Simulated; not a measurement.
# Σ5 (210) boundary in fcc Al with Cu (substitutional): structure and resistance

How much does the Σ5 (210) boundary in fcc Al with Cu (substitutional) reflect electrons?

Calculated with an electronic-structure code; plane-wave DFT, PBE, PAW files; relaxation of a bicrystal slab with its lowest layers held; PAW set soft_1, in the first sound run; inputs show where later runs differ.

## (1) Set-up

The cell holds 21 atoms: 20 Al and 1 Cu. Cell: a = 4.958 Å, b = 4.048 Å, c = 30.008 Å, α = 90.0°, β = 90.0°, γ = 65.9°. It derives from Al. built on the (2 1 0) plane; 2 overlapping atoms removed and the grains opened by 0 Å. Vacuum lies along c.

## (2) Relaxing the bicrystal

The boundary is built by mirroring the lower grain in the boundary plane and removing any atoms that overlap; then the Cu is put in at the boundary. A thin bicrystal slab is relaxed first, with the lowest layers held and the upper grain free to shift and open.

File input.yaml:

```yaml
crystal:
  lattice:
    - [4.957730497, 0.0, 0.0]
    - [1.6525768323, 3.6952741352, 0.0]
    - [0.0, 0.0, 30.0082257911]
  atoms:
    - { symbol: Al, position: [0.6, 0.7000000001, 0.1666209804] }
    - { symbol: Al, position: [0.2, 0.4000000001, 0.1967844967] }
    - { symbol: Al, position: [0.8, 0.1000000001, 0.226948013] }
    - { symbol: Al, position: [0.4, 0.8000000001, 0.2571115294] }
    - { symbol: Al, position: [1.0, 0.5000000001, 0.2872750457] }
    - { symbol: Al, position: [0.6, 0.2, 0.3174385621] }
    - { symbol: Al, position: [0.2, 0.9, 0.3476020784] }
    - { symbol: Al, position: [0.8, 0.6, 0.3777655948] }
    - { symbol: Al, position: [0.4, 0.3, 0.4079291111] }
    - { symbol: Cu, position: [0.0, 0.0, 0.4380926274] }
    - { symbol: Al, position: [0.8, 0.6, 0.4984196601] }
    - { symbol: Al, position: [0.2, 0.9, 0.5285831765] }
    - { symbol: Al, position: [0.6, 0.2, 0.5587466928] }
    - { symbol: Al, position: [1.0, 0.5000000001, 0.5889102092] }
    - { symbol: Al, position: [0.4, 0.8000000001, 0.6190737255] }
    - { symbol: Al, position: [0.8, 0.1000000001, 0.6492372419] }
    - { symbol: Al, position: [0.2, 0.4000000001, 0.6794007582] }
    - { symbol: Al, position: [0.6, 0.7000000001, 0.7095642745] }
    - { symbol: Al, position: [1.0, 1.0e-10, 0.7397277909] }
    - { symbol: Al, position: [0.4, 0.3000000001, 0.7698913072] }
    - { symbol: Al, position: [0.8, 0.6000000001, 0.8000548236] }
kpoints:
  mp_grid: { grid: [6, 6, 1] }
hamiltonian:
  xc: pbe
  pseudopotentials: { kind: paw, paw: { folder: soft_1 } }
scf:
  occupations: { method: fermi_dirac, width: 0.1 }
relax:
  f_tol: 0.03
  max_steps: 80
  constraints: [{ sites: [0, 1, 2, 3] }]
```

On the command line:

```
dft run input.yaml --threads 4 --pin off --max-ram 15360MiB --backend cpu --events-out ev --progress --plain --runs-dir out
```

Numbers of over 12 decimals in the logs are rounded to 6 here.

Log:

```text
Engine: dft, aarch64-unknown-linux-gnu
Pseudopotentials: kind: paw
Pseudopotential: Al, paw, valence charge 3, recommended cutoff 420 eV (normal), soft_1/Al.paw
Pseudopotential: Cu, paw, valence charge 19, recommended cutoff 420 eV (normal), soft_1/Cu.paw
Functional definition: PBE
  parameter kappa = 0.804
  parameter beta = 0.066725
  exchange = pbe_x(kappa = kappa, mu = beta*pi^2/3)
  correlation = pbe_c(beta = beta)
Crystal: 21 atoms, lattice volume = 549.756 Å³
Basis set: ecut = 420 eV, 10749 PW (Γ), exchange–correlation on 72×60×432 points (8 copies of the dense FFT grid, shifted against one another)
Bands: 61, of which v1, the nominal top of the filled ones, is band 40 counted from 1 (39 counted from 0)
Symmetry: 2 space group operations
Space group: Cm (ITA 8), of the structure as read, at distance tolerance 8.2e-5 Å
k-points: 13 of 36 (time reversal used)
Non-local potential: Al, projectors of the file, l = 0: 2, l = 1: 2, l = 2: 1
Non-local potential: Cu, projectors of the file, l = 0: 3, l = 1: 2, l = 2: 3, l = 3: 1
PAW form: soft (Blöchl's): semilocal exchange-correlation on the pseudo side does not see the compensation charge
PAW one-centre angular grid: Al, 110 points (default); XC on 64 Gauss nodes
PAW one-centre angular grid: Cu, 590 points (default); XC on 64 Gauss nodes
Initial density: superposition of atomic densities (neutral atoms: chi_scale 0, normalization atom)
Initial wavefunctions: pseudopotential atomic-orbital guess
Functional: x = pbe(κ = 0.804, μ = 0.219515), c = pbe(β = 0.066725)
SCF iter   1: F=—  HF=-17377.819889 eV  |F-HF|=—  |Δ(HF+E_count)|=         —  Δρ=1.70e-1  dr2=2.20e2  ethr=3.10e-3  ⟨swp⟩=8.8  Hψ=4441  notcnv=0  defer=8
preconditioner: auto → LDOS  [metal: Δε(μ)=0.029 eV  Ē_g=5.985 eV  σ=0.100 eV  W_gap=0.07  n_scr=80 (ndim 8)  ℏωp=13.3 eV  f_vac=0.238  D(μ)=15.66/eV (n_scr^D=114)  β→1.0]
SCF iter   2: F=—  HF=-17371.656021 eV  |F-HF|=—  |Δ(HF+E_count)|=    6.16e0  Δρ=3.52e-2  dr2=3.43e1  ethr=3.10e-3  ⟨swp⟩=6.5  Hψ=2304  notcnv=0  defer=28
SCF iter   3: F=—  HF=-17375.142003 eV  |F-HF|=—  |Δ(HF+E_count)|=    3.49e0  Δρ=1.26e-1  dr2=7.84e1  ethr=3.10e-3  ⟨swp⟩=4.8  Hψ=2154  notcnv=0  defer=32  recentre
SCF iter   4: F=—  HF=-17371.923241 eV  |F-HF|=—  |Δ(HF+E_count)|=    3.22e0  Δρ=2.31e-2  dr2=8.17e0  ethr=3.10e-3  ⟨swp⟩=3.5  Hψ=1972  notcnv=0  defer=26
SCF iter   5: F=—  HF=-17372.107373 eV  |F-HF|=—  |Δ(HF+E_count)|=   1.84e-1  Δρ=1.44e-2  dr2=1.45e0  ethr=3.10e-3  ⟨swp⟩=2.4  Hψ=1080  notcnv=0  defer=28
SCF iter   6: F=—  HF=-17372.042723 eV  |F-HF|=—  |Δ(HF+E_count)|=   6.47e-2  Δρ=7.45e-3  dr2=3.99e-1  ethr=1.83e-3  ⟨swp⟩=1.7  Hψ=818  notcnv=0  defer=28
SCF iter   7: F=—  HF=-17372.022627 eV  |F-HF|=—  |Δ(HF+E_count)|=   2.01e-2  Δρ=3.48e-3  dr2=8.72e-2  ethr=5.06e-4  ⟨swp⟩=1.2  Hψ=891  notcnv=0  defer=28
SCF iter   8: F=—  HF=-17372.017212 eV  |F-HF|=—  |Δ(HF+E_count)|=   5.42e-3  Δρ=1.22e-3  dr2=1.17e-2  ethr=1.10e-4  ⟨swp⟩=1.2  Hψ=832  notcnv=0  defer=28
SCF iter   9: F=—  HF=-17372.016340 eV  |F-HF|=—  |Δ(HF+E_count)|=   8.72e-4  Δρ=4.12e-4  dr2=1.35e-3  ethr=1.48e-5  ⟨swp⟩=1.9  Hψ=1115  notcnv=0  defer=28
SCF iter  10: F=—  HF=-17372.016256 eV  |F-HF|=—  |Δ(HF+E_count)|=   8.49e-5  Δρ=1.48e-4  dr2=1.51e-4  ethr=1.70e-6  ⟨swp⟩=1.5  Hψ=877  notcnv=0  defer=28
SCF iter  11: F=-17372.016250 eV  HF=-17372.016256 eV  |F-HF|=6.16e-6  |Δ(HF+E_count)|=   1.36e-7  Δρ=3.60e-5  dr2=5.53e-6  ethr=2.85e-8  ⟨swp⟩=3.9  Hψ=2977  notcnv=0
SCF 1 converged in 11 iterations: F = -17372.016250 eV  dr2 = 5.53e-6
  greatest PAW one-centre occupation: 1.000 electrons in one spin orbital (limit 2), on the Cu atom at site 9 (counted from 0), in its partial waves of l = 0
relax step   1: F+E_penalty+E_count = -17372.01624950 eV  Δ(F+E_penalty+E_count) = +0.000e0 eV  max|allowed force component| = 7.048e-1 eV/Å  Δτ_max = 0.0000 Å  (11 SCF iters, dr2 threshold 2.25e-5 eV, accepted)
Initial density: handed on by an earlier stage of this run
Initial wavefunctions: those handed on with the density
iter 1 solved again at ethr=5.30e-4 eV; its pass at ethr=3.10e-3 eV (dr2=4.18e-1 eV) is discarded
SCF iter   1: F=—  HF=-17372.500924 eV  |F-HF|=—  |Δ(HF+E_count)|=         —  Δρ=4.65e-3  dr2=4.34e-1  ethr=5.30e-4  ⟨swp⟩=1.8  Hψ=3413  notcnv=0  defer=24
preconditioner: auto → LDOS  [metal: Δε(μ)=0.024 eV  Ē_g=6.168 eV  σ=0.100 eV  W_gap=0.06  n_scr=80 (ndim 8)  ℏωp=13.3 eV  f_vac=0.250  D(μ)=9.08/eV (n_scr^D=46)  β→1.0]
SCF iter   2: F=—  HF=-17372.505349 eV  |F-HF|=—  |Δ(HF+E_count)|=   4.43e-3  Δρ=9.46e-3  dr2=3.00e-1  ethr=5.30e-4  ⟨swp⟩=2.2  Hψ=1527  notcnv=0  defer=24
SCF iter   3: F=—  HF=-17372.449516 eV  |F-HF|=—  |Δ(HF+E_count)|=   5.58e-2  Δρ=2.46e-3  dr2=2.46e-2  ethr=3.80e-4  ⟨swp⟩=2.0  Hψ=1597  notcnv=0  defer=25
SCF iter   4: F=—  HF=-17372.446096 eV  |F-HF|=—  |Δ(HF+E_count)|=   3.42e-3  Δρ=3.14e-4  dr2=1.54e-3  ethr=3.11e-5  ⟨swp⟩=2.8  Hψ=1067  notcnv=0  defer=25
SCF iter   5: F=—  HF=-17372.445966 eV  |F-HF|=—  |Δ(HF+E_count)|=   1.30e-4  Δρ=1.16e-4  dr2=1.55e-4  ethr=1.94e-6  ⟨swp⟩=2.0  Hψ=1051  notcnv=0  defer=25
SCF iter   6: F=—  HF=-17372.445968 eV  |F-HF|=—  |Δ(HF+E_count)|=   2.13e-6  Δρ=8.51e-5  dr2=3.63e-5  ethr=1.96e-7  ⟨swp⟩=2.5  Hψ=1300  notcnv=0  defer=25
SCF iter   7: F=-17372.445958 eV  HF=-17372.445965 eV  |F-HF|=7.09e-6  |Δ(HF+E_count)|=   3.10e-6  Δρ=3.82e-5  dr2=5.95e-6  ethr=3.93e-8  ⟨swp⟩=4.0  Hψ=2154  notcnv=0
SCF 2 converged in 7 iterations: F = -17372.445958 eV  dr2 = 5.95e-6
relax step   2: F+E_penalty+E_count = -17372.44595779 eV  Δ(F+E_penalty+E_count) = -4.297e-1 eV  max|allowed force component| = 4.148e-1 eV/Å  Δτ_max = 0.1904 Å  (7 SCF iters, dr2 threshold 3.10e-5 eV, accepted)
iter 1 solved again at ethr=6.90e-4 eV; its pass at ethr=3.10e-3 eV (dr2=5.45e-1 eV) is discarded
SCF iter   1: F=—  HF=-17372.767265 eV  |F-HF|=—  |Δ(HF+E_count)|=         —  Δρ=4.75e-3  dr2=6.37e-1  ethr=6.90e-4  ⟨swp⟩=1.2  Hψ=3338  notcnv=0  defer=33
eigensolver tolerance schedule calibrated: the retry pair's looser diagonalisation under-reported the residual by θ = 0.14 (0.22/decade); ethr = c·dr2/N_el runs at the constant in force after the calibration composes with the one it found (an armed cap, an earlier calibration), c = 2.1e-2
preconditioner: auto → LDOS  [metal: Δε(μ)=0.008 eV  Ē_g=6.223 eV  σ=0.100 eV  W_gap=0.02  n_scr=80 (ndim 8)  ℏωp=13.3 eV  f_vac=0.253  D(μ)=8.73/eV (n_scr^D=34)  β→1.0]
SCF iter   2: F=—  HF=-17372.761064 eV  |F-HF|=—  |Δ(HF+E_count)|=   6.20e-3  Δρ=8.65e-3  dr2=2.59e-1  ethr=1.67e-4  ⟨swp⟩=3.0  Hψ=1563  notcnv=0  defer=33
SCF iter   3: F=—  HF=-17372.719540 eV  |F-HF|=—  |Δ(HF+E_count)|=   4.15e-2  Δρ=4.34e-3  dr2=6.55e-2  ethr=6.79e-5  ⟨swp⟩=2.7  Hψ=1669  notcnv=0  defer=27
SCF iter   4: F=—  HF=-17372.709434 eV  |F-HF|=—  |Δ(HF+E_count)|=   1.01e-2  Δρ=7.86e-4  dr2=4.38e-3  ethr=1.72e-5  ⟨swp⟩=2.8  Hψ=1321  notcnv=0  defer=27
SCF iter   5: F=—  HF=-17372.709021 eV  |F-HF|=—  |Δ(HF+E_count)|=   4.13e-4  Δρ=8.97e-5  dr2=1.75e-4  ethr=1.15e-6  ⟨swp⟩=2.6  Hψ=1277  notcnv=0  defer=27
SCF iter   6: F=—  HF=-17372.709014 eV  |F-HF|=—  |Δ(HF+E_count)|=   7.11e-6  Δρ=4.98e-5  dr2=1.58e-5  ethr=4.60e-8  ⟨swp⟩=2.8  Hψ=1382  notcnv=0  defer=27
SCF iter   7: F=-17372.709012 eV  HF=-17372.709013 eV  |F-HF|=4.64e-7  |Δ(HF+E_count)|=   1.41e-6  Δρ=8.32e-6  dr2=4.61e-7  ethr=2.82e-9  ⟨swp⟩=4.1  Hψ=2281  notcnv=0
SCF 3 converged in 7 iterations: F = -17372.709012 eV  dr2 = 4.61e-7
  greatest PAW one-centre occupation: 0.999 electrons in one spin orbital (limit 2), on the Cu atom at site 9 (counted from 0), in its partial waves of l = 0
relax step   3: F+E_penalty+E_count = -17372.70901219 eV  Δ(F+E_penalty+E_count) = -2.631e-1 eV  max|allowed force component| = 2.631e-1 eV/Å  Δτ_max = 0.1945 Å  (7 SCF iters, dr2 threshold 1.08e-5 eV, accepted)
[...]
relax step   4: F+E_penalty+E_count = -17372.88348410 eV  Δ(F+E_penalty+E_count) = -1.745e-1 eV  max|allowed force component| = 1.893e-1 eV/Å  Δτ_max = 0.1917 Å  (7 SCF iters, dr2 threshold 2.40e-5 eV, accepted)
[...]
relax step   5: F+E_penalty+E_count = -17373.00740911 eV  Δ(F+E_penalty+E_count) = -1.239e-1 eV  max|allowed force component| = 6.921e-2 eV/Å  Δτ_max = 0.1914 Å  (7 SCF iters, dr2 threshold 1.44e-5 eV, accepted)
[...]
relax step   6: F+E_penalty+E_count = -17373.07257504 eV  Δ(F+E_penalty+E_count) = -6.517e-2 eV  max|allowed force component| = 3.951e-2 eV/Å  Δτ_max = 0.1927 Å  (8 SCF iters, accepted)
[...]
relax step   7: F+E_penalty+E_count = -17373.11503430 eV  Δ(F+E_penalty+E_count) = -4.246e-2 eV  max|allowed force component| = 2.832e-2 eV/Å  Δτ_max = 0.1958 Å  (10 SCF iters, accepted)
[...]
relax step   8: F+E_penalty+E_count = -17373.12271946 eV  Δ(F+E_penalty+E_count) = -7.685e-3 eV  max|allowed force component| = 4.185e-2 eV/Å  Δτ_max = 0.1521 Å  (8 SCF iters, accepted)
[...]
relax step   9: F+E_penalty+E_count = -17373.12307832 eV  Δ(F+E_penalty+E_count) = -3.589e-4 eV  max|allowed force component| = 3.285e-2 eV/Å  Δτ_max = 0.0192 Å  (7 SCF iters, accepted)
SCF iter   1: F=—  HF=-17373.124082 eV  |F-HF|=—  |Δ(HF+E_count)|=         —  Δρ=3.83e-4  dr2=4.71e-3  ethr=5.19e-5  ⟨swp⟩=2.1  Hψ=1692  notcnv=0  defer=29
preconditioner: auto → LDOS  [metal: Δε(μ)=0.067 eV  Ē_g=6.430 eV  σ=0.100 eV  W_gap=0.17  n_scr=80 (ndim 8)  ℏωp=13.3 eV  f_vac=0.281  D(μ)=9.27/eV (n_scr^D=50)  β→1.0]
SCF iter   2: F=—  HF=-17373.123756 eV  |F-HF|=—  |Δ(HF+E_count)|=   3.26e-4  Δρ=1.88e-4  dr2=4.30e-4  ethr=5.96e-6  ⟨swp⟩=2.3  Hψ=1305  notcnv=0  defer=29
SCF iter   3: F=—  HF=-17373.123723 eV  |F-HF|=—  |Δ(HF+E_count)|=   3.24e-5  Δρ=2.12e-4  dr2=2.01e-4  ethr=5.45e-7  ⟨swp⟩=2.1  Hψ=1245  notcnv=0  defer=29
SCF iter   4: F=—  HF=-17373.123696 eV  |F-HF|=—  |Δ(HF+E_count)|=   2.78e-5  Δρ=1.30e-4  dr2=5.99e-5  ethr=2.54e-7  ⟨swp⟩=2.8  Hψ=1315  notcnv=0  defer=29
SCF iter   5: F=—  HF=-17373.123709 eV  |F-HF|=—  |Δ(HF+E_count)|=   1.33e-5  Δρ=2.62e-5  dr2=3.15e-6  ethr=7.59e-8  ⟨swp⟩=2.3  Hψ=1052  notcnv=0  defer=29
SCF iter   6: F=—  HF=-17373.123709 eV  |F-HF|=—  |Δ(HF+E_count)|=   2.92e-7  Δρ=5.49e-6  dr2=1.29e-7  ethr=3.99e-9  ⟨swp⟩=2.0  Hψ=1176  notcnv=0  defer=29
SCF iter   7: F=-17373.123709 eV  HF=-17373.123709 eV  |F-HF|=1.23e-9  |Δ(HF+E_count)|=   3.39e-9  Δρ=4.86e-7  dr2=1.63e-9  ethr=1.27e-10  ⟨swp⟩=4.4  Hψ=2365  notcnv=0
SCF 10 converged in 7 iterations: F = -17373.123709 eV  dr2 = 1.63e-9
relax step  10: F+E_penalty+E_count = -17373.12370853 eV  Δ(F+E_penalty+E_count) = -6.302e-4 eV  max|allowed force component| = 1.159e-2 eV/Å  Δτ_max = 0.0136 Å  (7 SCF iters, accepted)
SCF converged after 7 iterations
Free energy (F): -17373.123709 eV
Harris-Foulkes:  -17373.123709 eV  (|F-HF|=1.23e-9)
Internal energy: -17372.820806 eV  (E = F + TS)
E sigma→0 (E₀):  -17372.972257 eV
Entropy (-TS):   -0.302903 eV (-14.424 meV/atom)
Fermi energy:    3.550824 eV
--- Per-component energies (eV) ---
  E_band       = -668.343067
  E_kinetic    = 697.297459
  E_local      = -37329.343831  (includes V_loc(G=0)·N_el)
  E_nonlocal   = 1085.301434
  E_hartree    = 18172.481379
  E_xc         = -814.419287
  E_vxc        = -661.274166  (∫ρ·V_xc dr)
  E_paw        = -11199.273396  (= ΣΔE_a)
  E_vpaw       = -805.291909  (= ΣTr[D̂ρ^β])
  E_aug_tail   = 0.000964  (compensation charges beyond the density's cutoff)
  E_ewald      = 12015.134471
  E_smearing   = -0.302903  (= −TS)
  E_closure    = -0.000000  (closes the sum)
  Σ components = -17373.123709   (vs F -17373.123709, Δ=0.00e0)
--- Forces (eV/Å), atoms counted from 1 ---
  atom   1  Al    -0.05406411     0.02417821     0.28870890
  atom   2  Al    -0.05624301     0.02515264    -0.22712474
  atom   3  Al     0.05185106    -0.02318850    -0.03062891
  atom   4  Al     0.05447260    -0.02436089    -0.03807530
  atom   5  Al     0.00243527    -0.00108909     0.00082697
  atom   6  Al    -0.00246857     0.00110398     0.00059753
  atom   7  Al     0.00065315    -0.00029210    -0.00531264
  atom   8  Al    -0.00230800     0.00103217    -0.00300022
  atom   9  Al    -0.00058005     0.00025941     0.00752154
  atom  10  Cu    -0.00010023     0.00004482     0.00660615
  atom  11  Al     0.00369895    -0.00165422    -0.00026353
  atom  12  Al    -0.00410888     0.00183755    -0.00561701
  atom  13  Al     0.00338658    -0.00151452     0.00258840
  atom  14  Al     0.00183631    -0.00082122    -0.00509508
  atom  15  Al    -0.00094932     0.00042455     0.00074433
  atom  16  Al     0.00305042    -0.00136419     0.00334831
  atom  17  Al    -0.00194752     0.00087096     0.00100952
  atom  18  Al    -0.00083330     0.00037266    -0.00337995
  atom  19  Al    -0.00397273     0.00177666     0.00125430
  atom  20  Al     0.01159177    -0.00518400     0.00178468
  atom  21  Al    -0.00538780     0.00240950     0.00352658
  max |Σ_I F_I| component: 1.98e-5 eV/Å
--- Relaxed structure (10 steps of the walk, 10 accepted, 0 SCFs on fresh bases) ---
  F+E_penalty+E_count = -17373.12370853 eV   max|allowed force component| = 1.159e-2 eV/Å
  atoms:
    - { symbol: Al, position: [0.600000, 0.700000, 0.166621] }
    - { symbol: Al, position: [0.200000, 0.4, 0.1967844967] }
    - { symbol: Al, position: [0.800000, 0.100000, 0.226948] }
    - { symbol: Al, position: [0.400000, 0.800000, 0.2571115294] }
    - { symbol: Al, position: [1.012164, 0.493918, 0.288157] }
    - { symbol: Al, position: [0.615376, 0.192312, 0.318351] }
    - { symbol: Al, position: [0.239192, 0.880404, 0.349161] }
    - { symbol: Al, position: [0.821272, 0.589364, 0.376833] }
    - { symbol: Al, position: [0.408405, 0.295797, 0.425299] }
    - { symbol: Cu, position: [-0.00568335, 0.00284168, 0.423357] }
    - { symbol: Al, position: [0.823322, 0.588339, 0.469947] }
    - { symbol: Al, position: [0.239024, 0.880488, 0.497542] }
    - { symbol: Al, position: [0.620137, 0.189932, 0.528089] }
    - { symbol: Al, position: [1.022831, 0.488585, 0.558685] }
    - { symbol: Al, position: [0.421756, 0.789122, 0.588762] }
    - { symbol: Al, position: [0.822493, 0.088754, 0.618728] }
    - { symbol: Al, position: [0.218326, 0.390837, 0.649127] }
    - { symbol: Al, position: [0.609208, 0.695396, 0.678389] }
    - { symbol: Al, position: [1.012733, -0.00636661, 0.709149] }
    - { symbol: Al, position: [0.403351, 0.298324, 0.742845] }
    - { symbol: Al, position: [0.803359, 0.598321, 0.765194] }
```

It took 1.9 min on 4 threads of Arm Neoverse V1, shared host; peak memory 1.2 GiB; 7.4 min of CPU time.

Step by step:

| step | energy less that of the first step (eV) | largest force component (eV/Å) |
| --- | --- | --- |
| 1 | 0.0000 | 0.7048 |
| 2 | -0.4297 | 0.4148 |
| 3 | -0.6928 | 0.2631 |
| 4 | -0.8672 | 0.1893 |
| 5 | -0.9912 | 0.0692 |
| 6 | -1.0563 | 0.0395 |
| 7 | -1.0988 | 0.0283 |
| 8 | -1.1065 | 0.0419 |
| 9 | -1.1068 | 0.0328 |
| 10 | -1.1075 | 0.0116 |

The run keeps the 2 symmetry operations that it works with, so distortions that break them were not tested.

The atoms that moved most (Å):

| atom | dx | dy | dz | length |
| --- | --- | --- | --- | --- |
| Al21 | 0.014 | -0.006 | -1.046 | 1.046 |
| Al12 | 0.161 | -0.072 | -0.931 | 0.948 |
| Al18 | 0.038 | -0.017 | -0.936 | 0.936 |
| Al13 | 0.083 | -0.037 | -0.920 | 0.924 |
| Al16 | 0.093 | -0.042 | -0.916 | 0.921 |
| Al19 | 0.053 | -0.024 | -0.918 | 0.919 |
| Al15 | 0.090 | -0.040 | -0.910 | 0.915 |
| Al14 | 0.094 | -0.042 | -0.907 | 0.913 |

This step gave:

```
free energy             : -17373.1237 eV
energy at zero smearing : -17372.9723 eV
Fermi energy            : 3.551 eV
```

The largest force component on a free atom ends at 0.012 eV/Å, under the tolerance of 0.03, after 10 steps.

[end of part 1 of 2]

[Logs are printed without paths, hosts, clocks, repeated set-up lines and the standing remarks that a program may print on its own settings, such as how far it seeks lower states.]

[Hosts, paths, dates, database ids (printed as entryN), source tags and the programs' standing remarks are cut or masked in the printed files.]
